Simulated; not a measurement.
All numbers below come from an electronic-structure code, DFT PBE, scalar-relativistic, plane waves, PAW. All cells share a 420 eV cutoff and Γ-centred k meshes spaced at most about 0.3 Å⁻¹ (about 0.25 or finer for metals, 2π included). No spin polarisation.

Each guess is relaxed in cell and atoms at zero pressure, on a coarse mesh first where it starts far from rest and then on a converged one. The steps can't lower the symmetry of the start, but it can rise. Energies are static (0 K, no zero-point motion).

Two unrelaxed guesses for ZrPdSe₄:

A.

```
Zr Pd Se
1.0
    -3.41820    3.41820    2.74132
     3.41820   -3.41820    2.74132
     3.41820    3.41820   -2.74132
Zr Pd Se
1 1 4
Direct
  0.00000 0.00000 0.00000
  0.50000 0.50000 0.00000
  0.91297 0.41297 0.82594
  0.58703 0.08703 0.17406
  0.08703 0.91297 0.50000
  0.41297 0.58703 0.50000
```

B.

```
Zr Pd Se
1.0
    -3.53633    3.53633    3.35518
     3.53633   -3.53633    3.35518
     3.53633    3.53633   -3.35518
Zr Pd Se
1 1 4
Direct
  0.00000 0.00000 0.00000
  0.50000 0.50000 0.00000
  0.50000 0.81342 0.31342
  0.50000 0.18658 0.68658
  0.81342 0.50000 0.31342
  0.18658 0.50000 0.68658
```

Task: Do they relax into the same structure? If not, which is lower?

Result: No. A ends lower, by 0.87 eV/atom. A: I422 at 21.4 Å³/atom → I422 at 20.2 Å³/atom; B: I4/mmm at 28.0 Å³/atom → I4/mmm at 25.4 Å³/atom. Counting Se atoms around Pd and Zr (those within 1.25 times the shortest such distance or 1.15 times the sum of covalent radii; a plus sign parts nearer from farther groups; the shortest distance is added where it is long for a bond), the end of A has Zr 8, Pd 8 and the end of B has Zr 8+8 from 3.5 Å, Pd 4. End of A. Conventional cell: a = 6.186 Å, c = 6.344 Å. Zr is surrounded by 8 Se at 2.80 Å and 2 Pd at 3.17 Å; around Pd lie 8 Se at 2.80 Å and 2 Zr at 3.17 Å; around Se lie 2 Pd at 2.80 Å, 2 Zr at 2.80 Å and 1 Se at 2.92 Å. End of B. Conventional cell: a = 7.693 Å, c = 5.152 Å. Zr has 2 Pd at 2.58 Å, 8 Se at 3.53 Å and 8 Se at 4.11 Å; Pd is surrounded by 4 Se at 2.41 Å and 2 Zr at 2.58 Å; Se is surrounded by 1 Pd at 2.41 Å.

Ends held by symmetry can be saddle points.
